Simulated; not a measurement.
## W, simple cubic: geometry optimisation

Level of theory: DFT, PBEsol, plane waves (420 eV) with PAW, scalar-relativistic. The PAW files were generated under PBE, with cores re-solved for the functional.

k-point mesh 12×12×12, Fermi-Dirac smearing 0.1 eV, no spin polarisation. Cell and atoms relax.

Starting structure:

```
CELL_PARAMETERS angstrom
2.57708 0.00000 0.00000
0.00000 2.57708 0.00000
0.00000 0.00000 2.57708
ATOMIC_POSITIONS crystal
W 0.00000 0.00000 0.00000
```

Task: The pressure at the start is 9.6 GPa. By how much does the volume change?

Result: From 17.12 to 17.77 Å³ per atom, 3.8 %. The final cell has a = 2.610 Å.

Task: How much energy does the relaxation gain?

Result: 19.2 meV per atom.

Cost: the PBEsol relaxation behind this took 2.6 s of wall time on 2 threads of Arm Neoverse V2. The host was shared, and the program was a development build.
